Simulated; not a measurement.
input.yaml

```yaml
crystal:
  lattice:
    - [3.5297993193, 0.0, 0.0]
    - [-1.7648996596, 3.0568958808, 0.0]
    - [0.0, 0.0, 11.3201900844]
  atoms:
    - { symbol: Nd, position: [0.0, 0.0, 1.0], spin: 3.546 }
    - { symbol: Nd, position: [0.0, 0.0, 0.5], spin: 3.546 }
    - { symbol: Nd, position: [0.3333333333, 0.6666666667, 0.75], spin: 3.519 }
    - { symbol: Nd, position: [0.6666666667, 0.3333333333, 0.25], spin: 3.519 }
hamiltonian:
  xc: pbesol
  pseudopotentials:
    kind: paw
    paw:
      Nd: "pseudopotentials/Nd.paw"
basis:
  ecutwfc: 420
  fft_grid_basis: typed
kpoints:
  mp_grid: { grid: [14, 14, 4], shift: [0, 0, 0] }
magnetization:
  spin_polarized: true
scf:
  occupations: { method: fermi_dirac, width: 0.05 }
output:
  stress: true
```

Terminal output

```
Warning: the record states the generating functional pbe (its physics header spells it `PBE`), which answers neither for hamiltonian.xc's functional nor for the pbesol family's — results may be inconsistent (PPs are generated against a specific XC)
band count auto-derived: 59 (N_el = 56.0; filled up to band 28; 43 by the electrons, moments and atoms)
Engine: dft, x86_64-unknown-linux-gnu
Pseudopotentials: kind: paw
Pseudopotential: Nd, paw, valence charge 14, recommended cutoff 420 eV (normal) 
Functional definition: PBEsol
  exchange = pbesol_x
  correlation = pbesol_c
Crystal: 4 atoms, lattice volume = 122.147 Å³
Basis set: ecut = 420 eV, 2359 PW (Γ)
Bands: 59, of which v1, the nominal top of the filled ones, is band 28 counted from 1 (27 counted from 0)
Symmetry: 24 space group operations
Space group: P63/mmc (ITA 194), of the structure as read, at distance tolerance 5.0e-5 Å
Magnetic group: BNS 194.263 (UNI 1493), of the structure as read, at distance tolerance 5.0e-5 Å
k-points: 72 of 784
Non-local potential: Nd, projectors of the file, l = 0: 3, l = 1: 2, l = 2: 2, l = 3: 3
PAW form: soft (Blöchl's): semilocal exchange-correlation on the pseudo side does not see the compensation charge
PAW frozen core: Nd, regenerated for the run's functional, and the local potential with it (the file was generated under x = pbe(κ = 0.804, μ = 0.2195149727645171), c = pbe(β = 0.06672455060314922))
PAW one-centre angular grid: Nd, 590 points (default); XC on 64 Gauss nodes
Initial density: superposition of atomic densities (chi_scale 0.1, normalization cell)
Starting moments: Σ|m| = 14.13 μB on 4 of 4 sites
Initial wavefunctions: pseudopotential atomic-orbital guess
Functional: x = pbesol(κ = 0.804, μ = 0.12345679012345678), c = pbesol(β = 0.046)
iter 1 solved again at ethr=9.77e-4 eV; its pass at ethr=3.10e-3 eV (dr2=5.47e-1 eV) is discarded
SCF iter   1: F=—  HF=-28939.246173 eV  |F-HF|=—  |Δ(HF+E_count)|=         —  Δρ=5.33e-2 (↑5.02e-2 ↓5.33e-2)  dr2=5.51e-1  dr2_m=2.87e0  M=14.245 μB ∫|m|=14.245 μB  β_m=0.30  ethr=9.77e-4  ⟨swp⟩=1.2  Hψ=39279  notcnv=0
Mixer restart at iter 1: flushing history
spin=Collinear: Kerker preconditioning applied to the charge; magnetization (m = ρ↑ − ρ↓) channel mixes plain (no charge-response kernel on spin).
SCF iter   2: F=—  HF=-28940.296320 eV  |F-HF|=—  |Δ(HF+E_count)|=         —  Δρ=3.85e-2 (↑3.85e-2 ↓3.81e-2)  dr2=1.51e-1  dr2_m=1.59e0  M=14.451 μB ∫|m|=14.451 μB  β_m=0.30  ethr=9.77e-4  ⟨swp⟩=2.0  Hψ=15406  notcnv=0
Mixer restart at iter 2: flushing history
...
Magnetization: 15.7499 μB (35.8749 up, 20.1251 down)
Absolute magnetization: 15.7499 μB (∫|ρ↑−ρ↓|, with the PAW one-centre terms)
Spin contamination: 0.0334 ħ² per cell (⟨S²⟩ above its minimum at these occupations)
Per-site moments (μB) at R_I (Å): [(3.656654093974952, 1.4385744584666136), (3.6566540939749546, 1.4385744584666138), (3.6197461801612274, 1.4385744584666136), (3.619746180161228, 1.4385744584666138)]
Free energy (F): -28942.003615 eV
Harris-Foulkes:  -28942.003615 eV  (|F-HF|=1.00e-9)
Internal energy: -28941.857399 eV  (E = F + TS)
E sigma→0 (E₀):  -28941.930507 eV
Entropy (-TS):   -0.146216 eV (-36.554 meV/atom)
Fermi energy:    13.469140 eV
--- Per-component energies (eV) ---
  E_band       = 21.989213
  E_kinetic    = 1441.474052
  E_local      = -2750.256377  (includes V_loc(G=0)·N_el)
  E_nonlocal   = 214.058572
  E_hartree    = 1101.292477
  E_xc         = -889.038156
  E_vxc        = -964.654194  (∫ρ·V_xc dr)
  E_paw        = -22845.239441  (= ΣΔE_a)
  E_vpaw       = -121.218215  (= ΣTr[D̂ρ^β])
  E_aug_tail   = 0.000000  (compensation charges beyond the density's cutoff)
  E_ewald      = -5215.621254
  E_core_change = 1.472728  (= ΣΔE_core)
  E_smearing   = -0.146216  (= −TS)
  E_closure    = -0.000000  (closes the sum)
  Σ components = -28942.003615   (vs F -28942.003615, Δ=0.00e0)
--- Stress (GPa, compression-positive) ---
       -1.180275       0.000000      -0.000000
       -0.000000      -1.180275       0.000000
       -0.000000       0.000000      -0.894560
  P = ⅓ Tr σ = -1.0850 GPa (-10.850 kbar)
--- Band table (eV; the first three rows and the last of 176) ---
  k-point 0 ↑: bands = ["-23.8654", "-23.7575", "-23.7395", "-23.6277", "-5.9029", "-5.1262", "-5.1136", "-4.4841", "-4.4841", "-4.3855", "-4.3855", "-4.3571", "-4.3571", "-4.2551", "-4.2551", "-4.2187", "9.4596", "11.0104", "11.0550", "11.2532", "13.1176", "13.1301", "13.1301", "13.1753", "13.1753", "13.1790", "13.1907", "13.1907", "13.2041", "13.2087", "13.2607", "13.2607", "13.2748", "13.3899", "13.4694", "13.5165", "13.5755", "13.6360", "13.6360", "13.6362", "13.6362", "13.6635", "13.6838", "13.7513", "13.7513", "13.7833", "13.7980", "13.7980", "14.8628", "14.8804", "14.8804", "14.9225", "14.9291", "14.9291", "15.3190", "15.5973", "15.5973", "15.7134", "15.7134"]
  k-point 1 ↑: bands = ["-23.8567", "-23.7944", "-23.7020", "-23.6370", "-5.8464", "-5.4309", "-4.7920", "-4.4758", "-4.4758", "-4.4168", "-4.4168", "-4.3253", "-4.3253", "-4.2928", "-4.2639", "-4.2639", "9.6016", "10.5346", "11.2755", "11.2872", "13.1302", "13.1334", "13.1334", "13.1592", "13.1592", "13.1677", "13.1742", "13.2105", "13.2105", "13.2538", "13.2538", "13.2613", "13.3343", "13.3964", "13.4703", "13.5095", "13.6091", "13.6407", "13.6407", "13.6624", "13.6624", "13.6642", "13.6831", "13.7271", "13.7271", "13.7661", "13.7721", "13.7721", "14.9173", "14.9549", "14.9549", "15.0110", "15.0110", "15.1223", "15.2459", "15.4869", "15.4869", "15.5943", "15.5943"]
  k-point 2 ↑: bands = ["-23.8318", "-23.8318", "-23.6633", "-23.6633", "-5.6830", "-5.6830", "-4.4984", "-4.4984", "-4.4520", "-4.4520", "-4.4520", "-4.4520", "-4.2889", "-4.2889", "-4.2889", "-4.2889", "9.9946", "9.9946", "11.3172", "11.3172", "13.1432", "13.1432", "13.1432", "13.1432", "13.1454", "13.1454", "13.2218", "13.2218", "13.2354", "13.2354", "13.2354", "13.2354", "13.3994", "13.3994", "13.4881", "13.4881", "13.6627", "13.6627", "13.6740", "13.6740", "13.6740", "13.6740", "13.7113", "13.7113", "13.7180", "13.7180", "13.7180", "13.7180", "15.0760", "15.0760", "15.0996", "15.0996", "15.0996", "15.0996", "15.3911", "15.3911", "15.3911", "15.3911", "15.6452"]
  k-point 87 ↓: bands = ["-21.9917", "-21.9869", "-21.9747", "-21.9700", "-4.3227", "-4.2929", "-4.2167", "-4.1127", "-4.0011", "-3.9994", "-3.8148", "-3.7161", "-3.5242", "-3.3524", "-3.3211", "-3.2280", "12.8293", "12.9341", "13.5513", "13.6073", "13.9271", "14.0923", "14.1435", "14.3613", "14.8910", "14.9831", "15.0987", "15.1394", "15.4239", "15.4269", "15.4590", "15.4668", "15.4780", "15.5478", "15.6178", "15.6480", "15.6579", "15.7087", "15.7111", "15.7293", "15.7478", "15.7878", "15.8558", "15.8689", "15.9113", "15.9145", "15.9396", "15.9439", "15.9907", "15.9948", "16.0460", "16.0559", "16.2375", "16.2515", "16.4015", "16.4828", "17.5255", "17.6986", "18.6290"]
```

With an open f shell the SCF can settle in more than one state.

Time and hardware: the PBEsol equation of state behind this (4 atoms in its input) needed 3.8 min of wall time on 4 threads (processor not recorded). The program was a development build.
